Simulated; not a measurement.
Below is a relaxed structure of Ti3N2O. The cell was found from a structure generator's guess, not taken from experiment.

Level of theory: DFT PBE, scalar-relativistic, plane waves, PAW. Cutoff 420 eV, Γ-centred mesh, Gaussian smearing, collinear spin.

```cif
data_structure
_symmetry_space_group_name_H-M 'P 1'
_symmetry_Int_Tables_number 1
_cell_length_a 4.9995
_cell_length_b 4.9995
_cell_length_c 2.7297
_cell_angle_alpha 90.000
_cell_angle_beta 90.000
_cell_angle_gamma 120.000
_cell_volume 59.09
loop_
_atom_site_label
_atom_site_type_symbol
_atom_site_fract_x
_atom_site_fract_y
_atom_site_fract_z
_atom_site_occupancy
Ti1 Ti 0.34129 0.34129 0.00000 1
Ti2 Ti 0.00000 0.65871 0.00000 1
Ti3 Ti 0.65871 0.00000 0.00000 1
N1 N 0.66667 0.33333 0.50000 1
N2 N 0.33333 0.66667 0.50000 1
O1 O 0.00000 0.00000 0.50000 1
```

Formation energies are uncorrected and refer to the elements' standard structures at the same level (N₂, O₂ as molecules).

(1) What space group does it have?

(2) What is its formation energy per atom?

(3) Is it a metal?

(4) Which magnetic moments does it keep?

Answers

(1) P-62m (No. 189), with N and O ordered on tungsten carbide sites. Conventional cell: a = 4.999 Å, c = 2.730 Å. Around Ti lie 4 N at 2.14 Å, 2 O at 2.18 Å and 8 Ti at 2.73–2.96 Å; around N lie 6 Ti at 2.14 Å; O is surrounded by 6 Ti at 2.18 Å.

(2) −1.77 eV/atom. It lies below the elements, which doesn't yet make it stable against other compounds or structures.

(3) Yes, bands cross the Fermi level on the 12×12×14 mesh.

(4) 0.30 μB per atom net, the space between the atoms included; by site: Ti 0.3 (×3) μB.

The last run used collinear spin, a 12×12×14 mesh (in the run's order of axes) for its 6-atom cell and Gaussian smearing of 0.10 eV. The magnetic state reached may not be the lowest. A structure relaxed within its symmetry needn't be a true minimum.

Wall time of the runs with 6 atoms in the input, where recorded: PBE single point, 33 s; PBE cell relaxation (2 runs), 2.9 to 4.8 min each. They ran on one thread of Intel Xeon at 2.7 GHz. Launch command: `dft run input.yaml --threads 1 --pin off --max-ram 2560MiB --backend cpu --events-out ev --progress --plain --runs-dir out`. The times give a sense of scale, and aren't a controlled comparison. The hosts were shared with other jobs. The program was a development build.
